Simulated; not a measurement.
A trial cell of Dy2H, before relaxation:

```cif
data_structure
_symmetry_space_group_name_H-M 'P 1'
_symmetry_Int_Tables_number 1
_cell_length_a 3.6529
_cell_length_b 3.6529
_cell_length_c 4.9747
_cell_angle_alpha 90.000
_cell_angle_beta 90.000
_cell_angle_gamma 90.000
_cell_volume 66.38
loop_
_atom_site_label
_atom_site_type_symbol
_atom_site_fract_x
_atom_site_fract_y
_atom_site_fract_z
_atom_site_occupancy
Dy1 Dy 0.00000 0.50000 0.81686 1
Dy2 Dy 0.50000 0.00000 0.18314 1
H1 H 0.00000 0.00000 0.00000 1
```

Theory: DFT PBE, scalar-relativistic, plane waves, PAW, and for the lanthanide a 4f-in-core norm-conserving potential. Cutoff 630 eV, Gaussian smearing, Γ-centred meshes. Cell and atoms relax first on a coarse mesh, the cell is then made exact in the group found at 0.06 to 0.08 Å, and last on a converged mesh; the steps can't lower the symmetry of their start. No spin polarisation.

A guess keeps its type if space group and coordination stay and the shape of the cell changes little (axis ratios within about 15 %, angles within 6°); the volume may change.

Task: Will the relaxed cell still be of the starting type?

Result: It keeps its type. The symmetry stays P-4m2 (No. 115). The volume per atom grows by 2.8 %, from 22.1 to 22.7 Å³. The shortest distance goes from 2.04 Å (Dy–H) to 2.18 Å (Dy–H). The ratio c/a of the conventional cell changes by a factor of 1.06. Counting neighbours within 15 % of an atom's shortest distance, the start has Dy 2, H 4 and the end Dy 2, H 4.

The last run used a 10×10×8 mesh (in the run's order of axes) for its 3-atom cell and Gaussian smearing of 0.10 eV. A later test with randomly moved atoms came back to the same energy, though modes that don't fit the test's cell weren't probed.

The lanthanide is trivalent by construction, without f bands, f moments or other valences.

Of two of the runs behind this (PBE cell relaxation; inputs of 3 atoms), the shorter took 28 s of wall time and the longer 2.9 min, on one thread of Intel Xeon Platinum 8259CL (Skylake/Cascade Lake). Launch command: `dft run input.yaml --threads 1 --pin off --max-ram 2816MiB --backend cpu --events-out ev --progress --plain --runs-dir out`. The hosts were shared with other jobs. The program was a development build.
